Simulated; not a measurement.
# Is this V3MoSe8 stable against decomposition?

Method: DFT PBE, scalar-relativistic, plane waves, PAW. All cells share a 420 eV cutoff and Γ-centred k meshes spaced at most about 0.3 Å⁻¹ (about 0.25 or finer for metals, 2π included). Spin is collinear in cells that carry moments; the others ran without spin or lost their moments.

The zero of energy is the elements' standard structures at the same level; no fitted shifts are applied.

Temperature and zero-point effects are left out. Weakly bound directions are ill-defined at this level, which has no dispersion term (V3MoSe8 P-3m1, MoSe2 P6_3/mmc, VSe2 P-3m1). No Hubbard U is applied to the 3d shell of V. The reference form of Se is held partly by dispersion forces, which this level lacks. The magnetic state reached may not be the lowest.

The competitors are the elements and 13 reference phases of this chemical system (from databases or known types, among them Mo3Se4, Mo9Se11, MoSe, MoSe2, V2Se9, V3Mo, V3Se4, V5Se4), relaxed at the same level; some compounds that the Crystallography Open Database lists (Mo15Se19) aren't among them, so the margin is a lower bound.

The candidate was reached from: V and Mo ordered on cadmium iodide sites.

```cif
data_structure
_symmetry_space_group_name_H-M 'P-3m1'
_symmetry_Int_Tables_number 164
_cell_length_a 3.3347
_cell_length_b 3.3347
_cell_length_c 28.2620
_cell_angle_alpha 90.000
_cell_angle_beta 90.000
_cell_angle_gamma 120.000
_cell_volume 272.17
loop_
_atom_site_label
_atom_site_type_symbol
_atom_site_symmetry_multiplicity
_atom_site_Wyckoff_symbol
_atom_site_fract_x
_atom_site_fract_y
_atom_site_fract_z
_atom_site_occupancy
V1 V 2 c 0.00000 0.00000 0.75109 1
V2 V 1 a 0.00000 0.00000 0.00000 1
Mo1 Mo 1 b 0.00000 0.00000 0.50000 1
Se1 Se 2 d 0.33333 0.66667 0.80695 1
Se2 Se 2 d 0.33333 0.66667 0.05588 1
Se3 Se 2 d 0.33333 0.66667 0.30480 1
Se4 Se 2 d 0.33333 0.66667 0.55996 1
```

Q: Is it stable, and against what?

A: Not stable. Its formation energy is -0.635 eV/atom. The lowest competing mixture at this composition is this:

| phase | space group | source | share of atoms | ΔE_f (eV/atom) |
| --- | --- | --- | --- | --- |
| MoSe2 | P6_3/mmc (No. 194) | COD | 0.2500 | -0.684 |
| VSe2 | P-3m1 (No. 164) | Materials Project | 0.7500 | -0.700 |

The mixture lies at -0.696 eV/atom, and the candidate lies at least 61 meV/atom above it (60 meV/atom from unrounded values). The candidate matches no cell in the subsets of the Crystallography Open Database and the Materials Project at hand. Whether it is a true minimum wasn't tested by phonons. It carries parallel moments up to 0.6 μB.
